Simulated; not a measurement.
**What a trial cell of NaAg2 relaxes into**

All numbers below come from an electronic-structure code, DFT PBE, scalar-relativistic, plane waves, PAW. Cutoff 420 eV, Γ-centred k mesh, Gaussian smearing, no spin polarisation in the final step.

The start puts NaAg2 on the CaCl2 structure type (Pnnm, No. 58), with Na in place of Ca, Ag in place of Cl, at a guessed volume.

```yaml
crystal:
  lattice:
    - [5.68937, 0.00000, 0.00000]
    - [0.00000, 5.86260, 0.00000]
    - [0.00000, 0.00000, 3.82938]
  atoms:
    - { symbol: Na, position: [0.50000, 0.50000, 0.50000] }
    - { symbol: Na, position: [0.00000, 0.00000, 0.00000] }
    - { symbol: Ag, position: [0.22500, 0.82500, 0.50000] }
    - { symbol: Ag, position: [0.72500, 0.67500, 0.00000] }
    - { symbol: Ag, position: [0.77500, 0.17500, 0.50000] }
    - { symbol: Ag, position: [0.27500, 0.32500, 0.00000] }
```

Cell and atoms relax at zero pressure; the relaxation can't lower the symmetry of the start. After a coarse first stage the cell is made exact in the group found at 0.06 Å.

Formation energies are uncorrected and refer to the elements' standard structures at the same level.

(1) What does it relax into?

(2) What are its volume, energy, density and gap?

Answers

(1) It ends in I4/mmm (No. 139). Conventional cell: a = 5.437 Å, c = 5.441 Å. Na has 8 Ag at 3.04 Å; Ag is coordinated by 2 Ag at 2.72 Å and 4 Na at 3.04 Å.

```cif
data_structure
_symmetry_space_group_name_H-M 'I4/mmm'
_symmetry_Int_Tables_number 139
_cell_length_a 5.4373
_cell_length_b 5.4373
_cell_length_c 5.4406
_cell_angle_alpha 90.000
_cell_angle_beta 90.000
_cell_angle_gamma 90.000
_cell_volume 160.84
loop_
_atom_site_label
_atom_site_type_symbol
_atom_site_symmetry_multiplicity
_atom_site_Wyckoff_symbol
_atom_site_fract_x
_atom_site_fract_y
_atom_site_fract_z
_atom_site_occupancy
Na1 Na 2 a 0.00000 0.00000 0.00000 1
Ag1 Ag 4 d 0.50000 0.00000 0.25000 1
```

(2) The volume per atom is 26.81 Å³ and the density is 4.93 g/cm³. The energy over the elements is 0.27 eV/atom and the gap on the 12×12×12 mesh is 0 eV (a metal).

The final run used a 12×12×12 mesh on its 3-atom cell and 0.10 eV smearing. The k mesh leaves about 4 meV/atom of noise in metals. A structure relaxed within its symmetry needn't be a true minimum.

Cost: 3 runs of about 4.3 core-minutes in all, on Arm Neoverse V2 (shared hosts).